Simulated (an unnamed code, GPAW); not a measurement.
# MgF$_{2}$ with PBE in single-zeta orbitals from a Python script

These are simulated results from GPAW 26.7.0, not measurements. The cell was built from a prototype and was relaxed with r2SCAN in plane waves (unnamed code). It may be hypothetical. It is a single sheet, repeated along a and b, with vacuum along c. All runs are without spin polarisation.

The sheet's in-plane cell has a = 2.937 Å, b = 2.937 Å (γ = 120.0°), and its outermost atoms lie 2.25 Å apart along the normal. Mg is surrounded by 6 F at 2.04 Å; F is surrounded by 3 Mg at 2.04 Å.

The basis is minimal: single zeta, one radial function for each shell that the log's basis lists. It describes the filled bands fairly and the empty ones poorly.

Input script:

```python
import json
from ase import Atoms
from gpaw import GPAW, PW, FermiDirac

atoms = Atoms(['Mg', 'F', 'F'],
              cell=[[2.93740871, 0.0, 0.0], [-1.46870435, 2.54387056, 0.0], [0.0, 0.0, 28.41646792]],
              scaled_positions=[[0.333333333, 0.666666667, 0.316717758], [0.666666667, 0.333333333, 0.356315566], [0.666666667, 0.333333333, 0.27711995]],
              pbc=True)
calc = GPAW(mode='lcao', basis='sz(dzp)', h=0.2, xc='PBE', kpts={'size': (6, 6, 1), 'gamma': True},
            occupations=FermiDirac(0.02), maxiter=100, legacy_gpaw=True, txt='gpaw.txt')
atoms.calc = calc
res = {'energy': atoms.get_potential_energy(force_consistent=True)}
res['electrons'] = calc.get_number_of_electrons()
res['k'] = calc.get_ibz_k_points().tolist()
res['levels'] = [calc.get_eigenvalues(kpt=i).tolist() for i in range(len(res['k']))]
points = [[0.0, 0.0, 0.0], [0.5, 0.0, 0.0], [0.333333, 0.333333, 0.0]]
bands = calc.fixed_density(kpts=points, symmetry='off', txt='bands.txt')
res['points'] = [bands.get_eigenvalues(kpt=i).tolist() for i in range(len(points))]
json.dump(res, open('results.json', 'w'))
print('free energy (eV):', round(res['energy'], 5))
```

Command: `python run.py`.

The log gpaw.txt, trimmed of paths, versions and times, then the last line on the terminal. An iter line gives the energy in eV and the logarithms of the changes of orbitals (plane waves alone) and density (c: converged):

```
___ ___ ___ _ _ _
 |   |   |_  | | | |

 | | | | | . | | | |

 |__ |  _|___|_____|  26.7.0
 |___|_|

Input parameters:
  basis: sz(dzp)
  h: 0.2
  kpts: {gamma: True,
         size: (6, 6, 1)}
  maxiter: 100
  mode: lcao
  occupations: {fixmagmom: False,
                name: fermi-dirac,
                width: 0.02}
  xc: PBE

System changes: positions, numbers, cell, pbc, initial_charges, initial_magmoms

Initialize ...

species:
  Mg:
    name:    Magnesium
    Z:       12.0
    valence: 10
    core:    2
    charge:  0.0  # [|e|]
    compensation charges:
      type: gauss
      rc: 0.33  # [Å]
      lmax: 2
    cutoffs:
      filter: 1.86  # [Å]
      core: 0.54  # [Å]
    projectors
    | kind |    occ | energy [eV] | rcut [Å] |

    |------|--------|-------------|----------|

    |   2s |  2.000 |     -79.840 |    1.090 |

    |   3s |  2.000 |      -4.705 |    1.090 |

    |   2p |  6.000 |     -46.613 |    1.085 |

    |   3p |  0.000 |      -1.330 |    1.085 |

    |    d |        |       0.000 |    1.037 |

    LCAO basis set for Mg:
      Name: sz(dzp)
      Number of radial functions: 4
      Number of spherical harmonics: 8
        l=0, rc=2.7969 Bohr: 2s-sz confined orbital
        l=0, rc=9.2344 Bohr: 3s-sz confined orbital
        l=1, rc=3.1406 Bohr: 2p-sz confined orbital
        l=1, rc=12.7188 Bohr: 3p-sz confined orbital
      Number of RI-basis functions 0

  F:
    name:    Fluorine
    Z:       9.0
    valence: 7
    core:    2
    charge:  0.0  # [|e|]
    compensation charges:
      type: gauss
      rc: 0.20  # [Å]
      lmax: 2
    cutoffs:
      filter: 1.14  # [Å]
      core: 0.74  # [Å]
    projectors
    | kind |    occ | energy [eV] | rcut [Å] |

    |------|--------|-------------|----------|

    |   2s |  2.000 |     -29.898 |    0.635 |

    |   2p |  5.000 |     -11.110 |    0.635 |

    |    s |        |      -2.687 |    0.635 |

    |    p |        |      16.102 |    0.635 |

    |    d |        |       0.000 |    0.635 |

    LCAO basis set for F:
      Name: sz(dzp)
      Number of radial functions: 2
      Number of spherical harmonics: 4
        l=0, rc=3.8594 Bohr: 2s-sz confined orbital
        l=1, rc=4.8750 Bohr: 2p-sz confined orbital
      Number of RI-basis functions 0

Reference energy: -10877.806459  # eV

Spin-paired calculation

Convergence criteria:
 Maximum [total energy] change in last 3 cyles: 0.0005 eV / valence electron
 Maximum integral of absolute [dens]ity change: 0.0001 electrons / valence electron
 Maximum integral of absolute [eigenst]ate change: 4e-08 eV^2 / valence electron
 Maximum number of scf [iter]ations: 100
 (Square brackets indicate name in SCF output, whereas a 'c' in
 the SCF output indicates the quantity has converged.)

Symmetries present (total): 2

  ( 1  1  0)  ( 1  0  0)
  ( 0 -1  0)  ( 0  1  0)
  ( 0  0  1)  ( 0  0  1)

36 k-points: 6 x 6 x 1 Monkhorst-Pack grid + [1/12,1/12,0.000000]
13 k-points in the irreducible part of the Brillouin zone
       k-points in crystal coordinates                weights
   0:     0.00000000    0.00000000    0.00000000          1/36
   1:     0.16666667   -0.33333333    0.00000000          2/36
   2:     0.16666667   -0.16666667    0.00000000          4/36
   3:     0.16666667    0.00000000    0.00000000          2/36
   4:     0.33333333   -0.33333333    0.00000000          4/36
   5:     0.33333333   -0.16666667    0.00000000          4/36
   6:     0.33333333    0.00000000    0.00000000          2/36
   7:     0.33333333    0.33333333    0.00000000          2/36
   8:     0.33333333    0.50000000    0.00000000          4/36
   9:     0.50000000    0.00000000    0.00000000          1/36
          ...
  12:     0.50000000    0.50000000    0.00000000          2/36

Wave functions: LCAO
  Diagonalizer: Serial LAPACK
  Atomic Correction: dense with blas
  Data-type: complex

Occupation numbers: Fermi-Dirac:
  width: 0.0200  # eV

Eigensolver
   LCAO using direct dense diagonalizer

Densities:
  Coarse grid: 12*12*144 grid
  Fine grid: 24*24*288 grid
  Total Charge: 0.000000

Density mixing:
  Method: separate
  Backend: msr1
  Linear mixing parameter: 0.05
  old densities: 10
  Width of damping distribution: 1.1
  Damping of long wavelength oscillations: 20

Hamiltonian:
  XC and Coulomb potentials evaluated on a 24*24*288 grid
  Using the PBE Exchange-Correlation functional
  Interpolation: tri-quintic (5. degree polynomial)
  Poisson solver: FastPoissonSolver using
    Stencil: 8*3+1=25 point O(h^6) finite-difference Laplacian
    FFT axes: [np.int64(0), np.int64(1), np.int64(2)]
    FST axes: []

XC parameters: PBE with 2 nearest neighbor stencil

Total number of cores used: 1

Number of atoms: 3
Number of atomic orbitals: 16
Number of bands in calculation: 16
Number of valence electrons: 24
Bands to converge: occupied
Positions:
   0 Mg     0.000000    1.695914    9.000000    ( 0.0000,  0.0000,  0.0000)
   1 F      1.468704    0.847957   10.125230    ( 0.0000,  0.0000,  0.0000)
   2 F      1.468704    0.847957    7.874770    ( 0.0000,  0.0000,  0.0000)

Unit cell:
           periodic     x           y           z      points  spacing
  1. axis:    yes    2.937409    0.000000    0.000000    12     0.2120
  2. axis:    yes   -1.468704    2.543871    0.000000    12     0.2120
  3. axis:    yes    0.000000    0.000000   28.416468   144     0.1973

  Lengths:   2.937409   2.937409  28.416468
  Angles:   90.000000  90.000000 120.000000

Effective grid spacing dv^(1/3) = 0.2172

iter:   1   -12.108949        c
iter:   2   -11.816890        c -1.23
iter:   3   -10.488612        c -1.27
iter:   4   -10.475781        c -2.05
iter:   5   -10.472511        c -2.28
iter:   6   -10.472475c       c -3.62
iter:   7   -10.472464c       c -3.94
iter:   8   -10.472465c       c -5.12c

Converged after 8 iterations.

Energy contributions relative to reference atoms: (reference = -10877.806459)

Kinetic:        +57.179955
Potential:      -48.332445
External:        +0.000000
XC:             -20.807038
Entropy (-ST):   -0.000000
Local:           +1.487062
SIC:             +0.000000
--------------------------
Free energy:    -10.472465
Extrapolated:   -10.472465

Showing only first 2 kpts
 Kpt  Band  Eigenvalues  Occupancy
  0    10     -8.42369    2.00000
  0    11     -7.87808    2.00000
  0    12     -2.56001    0.00000
  0    13      1.27487    0.00000

  1    10     -8.72134    2.00000
  1    11     -7.65569    2.00000
  1    12      0.11247    0.00000
  1    13      3.60955    0.00000

Fermi level: -5.33495

Gap: 4.972 eV
Transition (v -> c):
  (s=0, k=7, n=11, [0.33, 0.33, 0.00]) -> (s=0, k=0, n=12, [0.00, 0.00, 0.00])
Direct/indirect transitions are different
Direct gap: 5.318 eV
Transition at: (s=0, k=0, n=11, [0.00, 0.00, 0.00])

free energy (eV): -10.47246
```

The gap in the log is over the mesh alone; results.json adds the listed points. PBE in single-zeta orbitals gives a gap of 4.97 eV. On the same cell, plane-wave PBE (unnamed code, 12×12×1 k points and the special points) gives a gap of 6.06 eV and r2SCAN a gap of 6.96 eV; on shared hosts these took about 11 and 23 core-seconds on the 3-atom cell. Semilocal gaps usually lie below measured ones.
